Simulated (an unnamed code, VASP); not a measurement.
# HfZnO3 in two plane-wave programs

One calculation is typed for both programs; each brings its own data sets. How far apart do they land? The cell is generated by rule, not measured, and may not be a known phase. The cell is taken from a series of runs on this material, whose earlier steps may have relaxed, scaled, displaced or heated it; both programs get it as it stands.

Method: plane waves, with VASP 6.6.1 beside it; PBEsol, in the unnamed code.

## 1. The starting structure

Symmetry: P4/mbm, No. 127, tetragonal system. The conventional cell has a = 5.724 Å, b = 5.724 Å, c = 4.047 Å, α = 90.00°, β = 90.00°, γ = 90.00°. Nearest to Zn lie 4 O at 2.47 Å. Nearest to Hf lie 6 O at 2.02 to 2.11 Å. Nearest to O lie 2 Hf at 2.11 Å and 2 Zn at 2.47 Å. O has 2 Hf at 2.02 Å nearest. Farther neighbours and most contacts between anions are not listed.

As a file:

```xyz
10
Lattice="-4.0472 0.0000 0.0000 0.0000 -4.0472 -4.0472 0.0000 -4.0472 4.0472" Properties=species:S:1:pos:R:3 pbc="T T T"
Zn    0.0000   -4.0472   -4.0472
Zn    0.0000   -4.0472    0.0000
Hf   -2.0236   -6.0708   -2.0236
Hf   -2.0236   -2.0236   -2.0236
O    -2.0236   -1.4236    0.0000
O    -2.0236   -6.6708    0.0000
O    -2.0236   -4.0472    1.4236
O    -2.0236   -4.0472   -1.4236
O     0.0000   -6.0708   -2.0236
O     0.0000   -2.0236   -2.0236
```

## 2. VASP: single point, PBEsol, pair 1

With cell and atoms fixed, the geometry can't cause a difference; cores, projectors, grids and the points listed under the comparison can.

Lines of VASP's logs that name or quote its potential files are left out.

File INCAR:

```
SYSTEM = HfZnO3
PREC = Accurate
ENCUT = 600
EDIFF = 1E-06
NELM = 120
ISMEAR = 1
SIGMA = 0.2
LREAL = .FALSE.
ALGO = Normal
GGA = PS
NBANDS = 50
LASPH = .TRUE.
LORBIT = 11
LWAVE = .FALSE.
LCHARG = .FALSE.
ISIF = 2
GGA_COMPAT = .FALSE.
EFERMI = MIDGAP
KPAR = 2
```

File POSCAR:

```
HfZnO3
1.0
   -4.0471878570      0.0000000000      0.0000000000
    0.0000000000     -4.0471878570     -4.0471878570
    0.0000000000     -4.0471878570      4.0471878570
Zn Hf O
2 2 6
Direct
    0.0000000000      1.0000000000      0.0000000000
    0.0000000000      0.5000000000      0.5000000000
    0.5000000000      1.0000000000      0.5000000000
    0.5000000000      0.5000000000      0.0000000000
    0.5000000000      0.1758744564      0.1758744564
    0.5000000000      0.8241255436      0.8241255436
    0.5000000000      0.3241255436      0.6758744564
    0.5000000000      0.6758744564      0.3241255436
    0.0000000000      1.0000000000      0.5000000000
    0.0000000000      0.5000000000      0.0000000000
```

File KPOINTS:

```
Automatic mesh
0
Gamma
10 6 6
0 0 0
```

PAW data sets: Zn, Hf_pv and O (PBE family, release 64).

Run with:

```bash
$ mpirun -np 2 vasp_std
```

Numbers of over 12 decimals in the logs are rounded to 6 here.

Log:

```text
[banner, memory and clock lines left out]
running    2 mpi-ranks, on    1 nodes
 distrk:  each k-point on    1 cores,    2 groups
 distr:  one band on    1 cores,    1 groups

 POSCAR found type information on POSCAR ZnHfO
 POSCAR found :  3 types and      10 ions
|                                                                             |
|               ----> ADVICE to this user running VASP <----                  |
|                                                                             |
|     You enforced a specific xc type in the INCAR file but a different       |
|     [... a line on the potential file left out ...]
|     I HOPE YOU KNOW WHAT YOU ARE DOING!                                     |
|                                                                             |

 LDA part: xc-table for (Slater+PW92), standard interpolation
 POSCAR, INCAR and KPOINTS ok, starting setup
 FFT: planning ... GRIDC
 FFT: planning ... GRID_SOFT
 FFT: planning ... GRID
 WAVECAR not read
 entering main loop
       N       E                     dE             d eps       ncg     rms          rms(c)
DAV:   1     0.915256936943E+03    0.91526E+03   -0.42809E+04  6008   0.207E+03
DAV:   2     0.511127981027E+02   -0.86414E+03   -0.81180E+03  6432   0.534E+02
DAV:   3    -0.862378917669E+02   -0.13735E+03   -0.13045E+03  6988   0.191E+02
DAV:   4    -0.929463024161E+02   -0.67084E+01   -0.66565E+01  6988   0.438E+01
DAV:   5    -0.930915461537E+02   -0.14524E+00   -0.14496E+00  7146   0.664E+00    0.888E+01
DAV:   6    -0.781259975442E+02    0.14966E+02   -0.61728E+01  8670   0.710E+01    0.757E+01
DAV:   7    -0.782887972757E+02   -0.16280E+00   -0.10380E+01  6396   0.153E+01    0.402E+01
DAV:   8    -0.782276061626E+02    0.61191E-01   -0.14404E+00  6562   0.633E+00    0.511E+00
DAV:   9    -0.781325601121E+02    0.95046E-01   -0.63804E-01  8298   0.463E+00    0.108E+00
DAV:  10    -0.781280563338E+02    0.45038E-02   -0.41623E-02  7752   0.128E+00    0.958E-01
DAV:  11    -0.781284659435E+02   -0.40961E-03   -0.38898E-03  6998   0.305E-01    0.193E-01
DAV:  12    -0.781283378281E+02    0.12812E-03   -0.40763E-04  6822   0.107E-01    0.290E-02
DAV:  13    -0.781283535557E+02   -0.15728E-04   -0.23955E-04  7840   0.706E-02    0.117E-01
DAV:  14    -0.781283424764E+02    0.11079E-04   -0.52322E-05  7156   0.375E-02    0.338E-02
DAV:  15    -0.781283420506E+02    0.42583E-06   -0.55389E-06  6604   0.120E-02
   1 F= -.78128342E+02 E0= -.78134349E+02  d E =0.180223E-01
```

From OUTCAR (step 2):

```text
ion  position               nearest neighbor table
   1  0.000  0.000  0.000-   5 2.47   6 2.47   5 2.47   6 2.47
   2  0.000  0.500  0.500-   7 2.47   8 2.47   7 2.47   8 2.47
   3  0.500  0.000  0.500-   9 2.02   9 2.02   7 2.11   8 2.11   5 2.11   6 2.11
   4  0.500  0.500  0.000-  10 2.02  10 2.02   7 2.11   8 2.11   5 2.11   6 2.11
   5  0.500  0.176  0.176-   3 2.11   4 2.11   1 2.47   1 2.47
   6  0.500  0.824  0.824-   3 2.11   4 2.11   1 2.47   1 2.47
   7  0.500  0.324  0.676-   3 2.11   4 2.11   2 2.47   2 2.47
   8  0.500  0.676  0.324-   3 2.11   4 2.11   2 2.47   2 2.47
   9  0.000  0.000  0.500-   3 2.02   3 2.02
  10  0.000  0.500  0.000-   4 2.02   4 2.02

  LATTYP: Found a simple tetragonal cell.
 ALAT       =     5.7235879568
 C/A-ratio  =     0.7071067812

 Subroutine GETGRP returns: Found 16 space group operations
 (whereof  8 operations were pure point group operations)

The static configuration has the point symmetry D_2h.
 The point group associated with its full space group is D_4h.

 Found     60 irreducible k-points:

   k-points           NKPTS =     60   k-points in BZ     NKDIM =     60   number of bands    NBANDS=     50

   dimension x,y,z NGX =    32 NGY =   48 NGZ =   48
   dimension x,y,z NGXF=    64 NGYF=   96 NGZF=   96

   ENCUT  =  600.0 eV  44.10 Ry    6.64 a.u.   8.08 11.43 11.43*2*pi/ulx,y,z

   NELECT =      80.0000    total number of electrons

 k-points in reciprocal lattice and weights: Automatic mesh
   0.00000000  0.00000000  0.00000000       0.003
   0.10000000  0.00000000  0.00000000       0.006
   0.20000000  0.00000000  0.00000000       0.006
   0.30000000  0.00000000  0.00000000       0.006
   0.40000000  0.00000000  0.00000000       0.006
   0.50000000  0.00000000  0.00000000       0.003
   0.00000000  0.16666667  0.00000000       0.011
   0.10000000  0.16666667  0.00000000       0.022
   0.20000000  0.16666667  0.00000000       0.022
[...]
0.40000000  0.50000000  0.50000000       0.006
   0.50000000  0.50000000  0.50000000       0.003

 average (electrostatic) potential at core
       1 -36.8250       2 -36.8250       3 -38.8921       4 -38.8921       5 -72.2091
       6 -72.2091       7 -72.2091       8 -72.2091       9 -72.1364      10 -72.1364

 E-fermi :   1.1456

 k-point     1 :       0.0000    0.0000    0.0000
  band No.  band energies     occupation
    ...
     36       0.4685      2.00002
     37       0.4685      2.00002
     38       0.7368      2.01385
     39       0.9211      2.06722
     40       0.9211      2.06722
     41       1.6691     -0.00135
     42       3.5447     -0.00000
     43       5.4992      0.00000
     44       5.4992      0.00000
     45       6.0617      0.00000
    ...

 k-point     2 :       0.1000    0.0000    0.0000
  band No.  band energies     occupation
    ...
     36       0.3437      2.00000
     37       0.3735      2.00000
     38       0.3735      2.00000
     39       0.9347      2.05974
     40       0.9347      2.05974
     41       1.9664     -0.00000
     42       3.5486     -0.00000
     43       5.7295      0.00000
     44       5.7295      0.00000
     45       6.0707      0.00000
    ...

 k-point     3 :       0.2000    0.0000    0.0000
  band No.  band energies     occupation
    ...
     36       0.0854      2.00000
     37       0.6123      2.00107
     38       0.6123      2.00107
     39       0.9826      1.98744
     40       0.9826      1.98744
     41       2.6153     -0.00000
     42       3.5247     -0.00000
     43       6.0947      0.00000
     44       6.2977      0.00000
     45       6.2977      0.00000
    ...

  Total      -13.0655053     -9.6369156     -9.6369156      0.0000000      0.0000000      0.0000000
  in kB     -157.8871211   -116.4551106   -116.4551106      0.0000000      0.0000000      0.0000000
  external PRESSURE =    -130.2657808 kB  Pullay stress =       0.0000000 kB

  energy-cutoff  :      600.00
  volume of cell :      132.58
      direct lattice vectors                 reciprocal lattice vectors
    -4.047187857  0.000000000  0.000000000    -0.247085145  0.000000000  0.000000000
     0.000000000 -4.047187857 -4.047187857     0.000000000 -0.123542573 -0.123542573
     0.000000000 -4.047187857  4.047187857     0.000000000 -0.123542573  0.123542573

 POSITION                                       TOTAL-FORCE (eV/Angst)
 -----------------------------------------------------------------------------------
      0.00000      0.00000      0.00000         0.000000      0.000000     -0.000000
      0.00000     -4.04719      0.00000         0.000000      0.000000     -0.000000
     -2.02359     -2.02359      2.02359         0.000000      0.000000     -0.000000
     -2.02359     -2.02359     -2.02359         0.000000     -0.000000      0.000000
     -2.02359     -1.42359      0.00000         0.000000      0.694297     -0.000000
     -2.02359     -6.67078      0.00000         0.000000     -0.694297     -0.000000
     -2.02359     -4.04719      1.42359         0.000000      0.000000     -0.694297
     -2.02359     -4.04719     -1.42359         0.000000      0.000000      0.694297
      0.00000     -2.02359      2.02359         0.000000     -0.000000      0.000000
      0.00000     -2.02359     -2.02359         0.000000      0.000000     -0.000000
 -----------------------------------------------------------------------------------
    total drift:                               -0.000000      0.000000     -0.000000

  FREE ENERGIE OF THE ION-ELECTRON SYSTEM (eV)
  ---------------------------------------------------
  free  energy   TOTEN  =       -78.1283420506 eV

  energy  without entropy=      -78.1463643331  energy(sigma->0) =      -78.13434948

 total charge
# of ion       s       p       d       tot
------------------------------------------
    1        0.351   0.166   9.808  10.325
    2        0.351   0.166   9.808  10.325
    3        0.338   6.724   1.486   8.548
    4        0.338   6.724   1.486   8.548
    5        1.558   3.407   0.000   4.964
    6        1.558   3.407   0.000   4.964
    7        1.558   3.407   0.000   4.964
    8        1.558   3.407   0.000   4.964
    9        1.564   3.454   0.000   5.018
   10        1.564   3.454   0.000   5.018
--------------------------------------------------
tot         10.737  34.316  22.587  67.640

[... 3 further parts left out ...]
```

Harder data sets than Hf_pv exist (the GW ones), and pressures, volumes and forces can shift noticeably with them. Methfessel-Paxton smearing is not meant for a cell with a gap.

## 3. The unnamed code: single point, PBEsol, pair 1

The unnamed code runs on its PAW soft_1 files.

The same cell, functional, mesh and smearing now go to the unnamed code, which takes its cutoff from its data sets.

File input.yaml:

```yaml
crystal:
  lattice:
    - [-4.047187857, 0.0, 0.0]
    - [0.0, -4.047187857, -4.047187857]
    - [0.0, -4.047187857, 4.047187857]
  atoms:
    - { symbol: Zn, position: [1.0, 0.0, 0.0] }
    - { symbol: Zn, position: [1.0, 0.5, 0.5] }
    - { symbol: Hf, position: [0.5, 0.0, 0.5] }
    - { symbol: Hf, position: [0.5, 0.5, 0.0] }
    - { symbol: O, position: [0.5, 0.1758744564, 0.1758744564] }
    - { symbol: O, position: [0.5, 0.8241255436, 0.8241255436] }
    - { symbol: O, position: [0.5, 0.3241255436, 0.6758744564] }
    - { symbol: O, position: [0.5, 0.6758744564, 0.3241255436] }
    - { symbol: O, position: [0.0, 0.0, 0.5] }
    - { symbol: O, position: [0.0, 0.5, 0.0] }
kpoints:
  mp_grid: { grid: [10, 6, 6] }
hamiltonian:
  xc: pbesol
  pseudopotentials: { kind: paw, paw: { folder: soft_1 }, xc_functional: pbe }
scf:
  occupations: { method: methfessel_paxton, width: 0.2 }
output:
  forces: true
  stress: true
  eigenvalues: true
```

Run with:

```bash
$ dft run input.yaml --threads 8 --pin off --max-ram 16384MiB --backend cpu --events-out ev --progress --plain --runs-dir out
```

Log:

```text
Engine: dft, aarch64-unknown-linux-gnu
Pseudopotentials: kind: paw
Pseudopotential: Zn, paw, valence charge 12, recommended cutoff 420 eV (normal), soft_1/Zn.paw
Pseudopotential: Hf, paw, valence charge 26, recommended cutoff 420 eV (normal), soft_1/Hf.paw
Pseudopotential: O, paw, valence charge 6, recommended cutoff 420 eV (normal), soft_1/O.paw
Functional definition: PBEsol
  exchange = pbesol_x
  correlation = pbesol_c
Crystal: 10 atoms, lattice volume = 132.584 Å³
Basis set: ecut = 420 eV, 2617 PW (Γ), exchange–correlation on 60×80×80 points (8 copies of the dense FFT grid, shifted against one another)
Bands: 68, of which v1, the nominal top of the filled ones, is band 56 counted from 1 (55 counted from 0)
Symmetry: 16 space group operations
Space group: P4/mbm (ITA 127), of the structure as read, at distance tolerance 5.1e-5 Å
k-points: 60 of 360
Non-local potential: Zn, projectors of the file, l = 0: 2, l = 1: 2, l = 2: 3, l = 3: 1
Non-local potential: Hf, projectors of the file, l = 0: 3, l = 1: 2, l = 2: 2, l = 3: 3
Non-local potential: O, projectors of the file, l = 0: 2, l = 1: 2, l = 2: 1
PAW form: soft (Blöchl's): semilocal exchange-correlation on the pseudo side does not see the compensation charge
PAW frozen core: Zn, regenerated for the run's functional, and the local potential with it (the file was generated under x = pbe(κ = 0.804, μ = 0.219515), c = pbe(β = 0.066725))
PAW frozen core: Hf, regenerated for the run's functional, and the local potential with it (the file was generated under x = pbe(κ = 0.804, μ = 0.219515), c = pbe(β = 0.066725))
PAW frozen core: O, regenerated for the run's functional, and the local potential with it (the file was generated under x = pbe(κ = 0.804, μ = 0.219515), c = pbe(β = 0.066725))
PAW one-centre angular grid: Zn, 590 points (default); XC on 64 Gauss nodes
PAW one-centre angular grid: Hf, 590 points (default); XC on 64 Gauss nodes
PAW one-centre angular grid: O, 110 points (default); XC on 64 Gauss nodes
Initial density: superposition of atomic densities (chi_scale 0.1, normalization cell, long waves kept (reshape's long-wave potential 0.00 eV rms))
Initial wavefunctions: pseudopotential atomic-orbital guess
Functional: x = pbesol(κ = 0.804, μ = 0.123457), c = pbesol(β = 0.046)
SCF iter   1: F=—  HF=-41136.460174 eV  |F-HF|=—  |Δ(HF+E_count)|=         —  Δρ=1.04e-1  dr2=1.58e1  ethr=3.10e-3  ⟨swp⟩=5.1  Hψ=13520  notcnv=0
preconditioner: auto → Resta (q_TF=auto, 2.653 Å⁻¹)  ε∞=5.2  [insulator: Δε(μ)=0.980 eV  Ē_g=16.392 eV  σ=0.200 eV  W_gap=1.01  n_scr=38 (ndim 8)  ℏωp=33.5 eV  f_vac=0.000  D(μ)=-0.00/eV (n_scr^D=0)  ε∞_Penn≈5.2]
SCF iter   2: F=—  HF=-41132.925612 eV  |F-HF|=—  |Δ(HF+E_count)|=    3.53e0  S|Δr|=    0.00e0  Δρ=4.40e-2  dr2=4.09e0  ethr=3.10e-3  ⟨swp⟩=2.1  Hψ=8543  notcnv=0  defer=287
SCF iter   3: F=—  HF=-41131.680792 eV  |F-HF|=—  |Δ(HF+E_count)|=    1.24e0  S|Δr|=    0.00e0  Δρ=2.01e-2  dr2=7.44e-1  ethr=3.10e-3  ⟨swp⟩=2.6  Hψ=7651  notcnv=0  defer=280
SCF iter   4: F=—  HF=-41131.319810 eV  |F-HF|=—  |Δ(HF+E_count)|=   3.61e-1  S|Δr|=    0.00e0  Δρ=8.22e-3  dr2=1.26e-1  ethr=6.64e-4  ⟨swp⟩=2.3  Hψ=8553  notcnv=0  defer=290
SCF iter   5: F=—  HF=-41131.304676 eV  |F-HF|=—  |Δ(HF+E_count)|=   1.51e-2  S|Δr|=    0.00e0  Δρ=3.28e-3  dr2=9.29e-3  ethr=1.13e-4  ⟨swp⟩=2.0  Hψ=6480  notcnv=0  defer=290
SCF iter   6: F=—  HF=-41131.302222 eV  |F-HF|=—  |Δ(HF+E_count)|=   2.45e-3  S|Δr|=    0.00e0  Δρ=8.73e-4  dr2=8.05e-4  ethr=8.29e-6  ⟨swp⟩=2.1  Hψ=6422  notcnv=0  defer=168
automatic band count: iteration 6 solves 66 bands in place of 68: the levels show a gap, and the empty bands left out lie too high to hold charge; the band table lists the bands solved (type scf.n_extra_bands for more)
SCF iter   7: F=—  HF=-41131.302084 eV  |F-HF|=—  |Δ(HF+E_count)|=   1.38e-4  S|Δr|=    0.00e0  Δρ=6.88e-4  dr2=3.38e-4  ethr=7.18e-7  ⟨swp⟩=2.0  Hψ=6222  notcnv=0  defer=112
automatic band count: iteration 7 solves 65 bands in place of 66: the levels show a gap, and the empty bands left out lie too high to hold charge; the band table lists the bands solved (type scf.n_extra_bands for more)
SCF iter   8: F=—  HF=-41131.302057 eV  |F-HF|=—  |Δ(HF+E_count)|=   2.72e-5  S|Δr|=    0.00e0  Δρ=1.64e-4  dr2=3.16e-5  ethr=3.02e-7  ⟨swp⟩=2.0  Hψ=6728  notcnv=0  defer=112
SCF iter   9: F=—  HF=-41131.301920 eV  |F-HF|=—  |Δ(HF+E_count)|=   1.37e-4  S|Δr|=    0.00e0  Δρ=4.22e-5  dr2=3.04e-6  ethr=2.82e-8  ⟨swp⟩=2.3  Hψ=5811  notcnv=0  defer=112
SCF iter  10: F=-41131.301920 eV  HF=-41131.301920 eV  |F-HF|=7.22e-9  |Δ(HF+E_count)|=   6.82e-7  S|Δr|=    0.00e0  Δρ=7.03e-6  dr2=8.60e-8  ethr=8.93e-11  ⟨swp⟩=9.0  Hψ=21207  notcnv=0
SCF 1 converged in 10 iterations: F = -41131.301920 eV  dr2 = 8.60e-8
  greatest PAW one-centre occupation: 0.999 electrons in one spin orbital (limit 2), on the Hf atom at site 3 (counted from 0), in its partial waves of l = 0
SCF converged after 10 iterations
Stability not checked: this state was not tested for a lower state beside it, because cold or Methfessel-Paxton smearing, or corrected tetrahedra, fill the levels in a way that the test cannot read (fill_not_monotonic; see scf.lower_state_search)
Free energy (F): -41131.301920 eV
Harris-Foulkes:  -41131.301920 eV  (|F-HF|=7.22e-9)
Internal energy: -41131.322240 eV  (E = F + TS)
E sigma→0 (E₀):  -41131.307000 eV
Entropy (-TS):   0.020320 eV (2.032 meV/atom)
Fermi energy:    8.452990 eV
Step filling:    the computed levels leave a gap of 0.5420 eV = 2.7 smearing widths at the electron count; against every level under it full and every level over it empty, smearing changes F+E_penalty+E_count by +6.300 meV and its σ→0 estimate by +1.220 meV
--- Per-component energies (eV) ---
  E_band       = -285.299242
  E_kinetic    = 2090.356418
  E_local      = -20762.792659  (includes V_loc(G=0)·N_el)
  E_nonlocal   = 2113.077474
  E_hartree    = 9328.882552
  E_xc         = -1097.484386
  E_vxc        = -1141.288900  (∫ρ·V_xc dr)
  E_paw        = -19825.505367  (= ΣΔE_a)
  E_vpaw       = -1242.405841  (= ΣTr[D̂ρ^β])
  E_aug_tail   = 0.004152  (compensation charges beyond the density's cutoff)
  E_ewald      = -12982.168976
  E_core_change = 4.308551  (= ΣΔE_core)
  E_smearing   = 0.020320  (= −TS)
  E_closure    = -0.000000  (closes the sum)
  Σ components = -41131.301920   (vs F -41131.301920, Δ=0.00e0)
--- Forces (eV/Å), atoms counted from 1 ---
  atom   1  Zn     0.00000000    -0.00000000     0.00000000
  atom   2  Zn     0.00000000     0.00000000     0.00000000
  atom   3  Hf     0.00000000     0.00000000    -0.00000000
  atom   4  Hf     0.00000000     0.00000000    -0.00000000
  atom   5  O     -0.00000000     0.78546997    -0.00000000
  atom   6  O     -0.00000000    -0.78546997    -0.00000000
  atom   7  O      0.00000000    -0.00000000    -0.78546997
  atom   8  O     -0.00000000    -0.00000000     0.78546997
  atom   9  O      0.00000000     0.00000000     0.00000000
  atom  10  O      0.00000000     0.00000000    -0.00000000
  max |Σ_I F_I| component: 2.17e-16 eV/Å
--- Stress (GPa, compression-positive) ---
      -13.972831       0.000000      -0.000000
        0.000000      -9.938230       0.000000
        0.000000       0.000000      -9.938230
  P = ⅓ Tr σ = -11.2831 GPa (-112.831 kbar)
--- Band table (eV; the first three rows and the last of 60) ---
  k-point 0: bands = [... 52 lower, 7.8283, 8.1543, 8.2813, 8.2813, 8.9749, 10.8541, 12.8493, 12.8493, ... 5 higher]
  k-point 1: bands = [... 52 lower, 7.7652, 7.9723, 8.1248, 8.1952, 9.3717, 10.9225, 12.9614, 12.9770, ... 5 higher]
  k-point 2: bands = [... 52 lower, 7.8517, 7.9006, 8.0492, 8.1041, 10.0032, 10.9473, 13.2813, 13.3198, ... 5 higher]
  k-point 59: bands = [... 52 lower, 7.5032, 7.5032, 8.2366, 8.2366, 11.6369, 11.6369, 14.0176, 14.0176, ... 5 higher]
```

The job ended after 5 s (8 threads of Arm Neoverse V2, shared host; peak memory 0.93 GiB).

The run ends at a pressure of -11.28 GPa, with forces up to 0.79 eV/Å.

(Continued in part 2 of 2.)

[Lines on the potential files, build, host, timing and source positions are cut from VASP's logs without a mark.]

[Logs are printed without paths, hosts, clocks, repeated set-up lines and the standing remarks that a program may print on its own settings, such as how far it seeks lower states.]

[Hosts, paths, dates, database ids (printed as entryN), source tags and the programs' standing remarks are cut or masked in the printed files.]

[VASP runs that did not converge can be left out without a line of their own.]
